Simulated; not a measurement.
Input

```yaml
crystal:
  lattice:
    - [2.6142641781, 0.0, 0.0]
    - [0.0, 2.6142641781, 0.0]
    - [0.0, 0.0, 2.6142641781]
  atoms:
    - { symbol: W, position: [0.0, 0.0, 0.0] }
hamiltonian:
  xc: rpbe
  pseudopotentials:
    kind: paw
    paw:
      W: "pseudopotentials/W.paw"
basis:
  ecutwfc: 420
  fft_grid_basis: typed
kpoints:
  mp_grid: { grid: [13, 13, 13], shift: [0, 0, 0] }
magnetization:
  spin_polarized: false
scf:
  occupations: { method: fermi_dirac, width: 0.1 }
  lower_state_search: "off"
output:
  stress: true
```

Terminal output

```
Engine: dft, x86_64-unknown-linux-gnu
Pseudopotentials: kind: paw
Pseudopotential: W, paw, valence charge 14, recommended cutoff 420 eV (normal) 
Functional definition: RPBE
  parameter kappa = 0.804
  parameter beta = 0.06672455060314922
  exchange = rpbe_x(kappa = kappa, mu = beta*pi^2/3)
  correlation = pbe_c(beta = beta)
Crystal: 1 atoms, lattice volume = 17.867 Å³
Basis set: ecut = 420 eV, 365 PW (Γ)
Bands: 11, of which v1, the nominal top of the filled ones, is band 7 counted from 1 (6 counted from 0)
Symmetry: 48 space group operations
Space group: Pm-3m (ITA 221), of the structure as read, at distance tolerance 2.6e-5 Å
k-points: 84 of 2197
Non-local potential: W, projectors of the file, l = 0: 3, l = 1: 2, l = 2: 2, l = 3: 1
PAW form: soft (Blöchl's): semilocal exchange-correlation on the pseudo side does not see the compensation charge
PAW frozen core: W, regenerated for the run's functional, and the local potential with it (the file was generated under x = pbe(κ = 0.804, μ = 0.2195149727645171), c = pbe(β = 0.06672455060314922))
PAW one-centre angular grid: W, 590 points (default); XC on 64 Gauss nodes
Initial density: superposition of atomic densities (neutral atoms: chi_scale 0, normalization atom), corrected by the library's trained network
Initial wavefunctions: pseudopotential atomic-orbital guess
Functional: x = rpbe, c = pbe(β = 0.06672455060314922)
SCF iter   1: F=—  HF=-10396.122039 eV  |F-HF|=—  |Δ(HF+E_count)|=         —  Δρ=3.47e-3  dr2=1.09e-3  ethr=1.77e-3  ⟨swp⟩=5.0  Hψ=5041  notcnv=0
SCF iter   2: F=—  HF=-10396.122425 eV  |F-HF|=—  |Δ(HF+E_count)|=   3.86e-4  Δρ=2.20e-3  dr2=4.41e-4  ethr=7.81e-6  ⟨swp⟩=1.9  Hψ=1761  notcnv=0
SCF iter   3: F=—  HF=-10396.122682 eV  |F-HF|=—  |Δ(HF+E_count)|=   2.56e-4  Δρ=2.91e-4  dr2=1.11e-5  ethr=3.15e-6  ⟨swp⟩=2.4  Hψ=1101  notcnv=0
SCF iter   4: F=—  HF=-10396.122674 eV  |F-HF|=—  |Δ(HF+E_count)|=   7.80e-6  Δρ=1.37e-4  dr2=1.04e-6  ethr=7.92e-8  ⟨swp⟩=2.9  Hψ=1467  notcnv=0
SCF iter   5: F=—  HF=-10396.122675 eV  |F-HF|=—  |Δ(HF+E_count)|=   1.12e-6  Δρ=3.13e-5  dr2=1.09e-7  ethr=7.40e-9  ⟨swp⟩=2.0  Hψ=1482  notcnv=0
SCF iter   6: F=-10396.122675 eV  HF=-10396.122675 eV  |F-HF|=6.48e-9  |Δ(HF+E_count)|=   4.07e-8  Δρ=8.22e-6  dr2=8.28e-9  ethr=7.14e-10  ⟨swp⟩=4.0  Hψ=2883  notcnv=0
SCF 1 converged in 6 iterations: F = -10396.122675 eV  dr2 = 8.28e-9
SCF converged after 6 iterations
Free energy (F): -10396.122675 eV
Harris-Foulkes:  -10396.122675 eV  (|F-HF|=6.48e-9)
Internal energy: -10396.098530 eV  (E = F + TS)
E sigma→0 (E₀):  -10396.110603 eV
Entropy (-TS):   -0.024145 eV (-24.145 meV/atom)
Fermi energy:    19.761136 eV
--- Per-component energies (eV) ---
  E_band       = -119.418133
  E_kinetic    = 449.392332
  E_local      = -739.960598  (includes V_loc(G=0)·N_el)
  E_nonlocal   = 2.275429
  E_hartree    = 265.401824
  E_xc         = -266.208727
  E_vxc        = -237.339653  (∫ρ·V_xc dr)
  E_paw        = -8575.423765  (= ΣΔE_a)
  E_vpaw       = -124.586546  (= ΣTr[D̂ρ^β])
  E_aug_tail   = -0.000059  (compensation charges beyond the density's cutoff)
  E_ewald      = -1531.557392
  E_core_change = -0.017574  (= ΣΔE_core)
  E_smearing   = -0.024145  (= −TS)
  E_closure    = 0.000000  (closes the sum)
  Σ components = -10396.122675   (vs F -10396.122675, Δ=0.00e0)
--- Stress (GPa, compression-positive) ---
        8.457966       0.000000       0.000000
       -0.000000       8.457966       0.000000
        0.000000       0.000000       8.457966
  P = ⅓ Tr σ = 8.4580 GPa (84.580 kbar)
```

Cost: the RPBE equation of state behind this took 0.49 s of wall time on 2 threads (processor not recorded). The program was a development build.
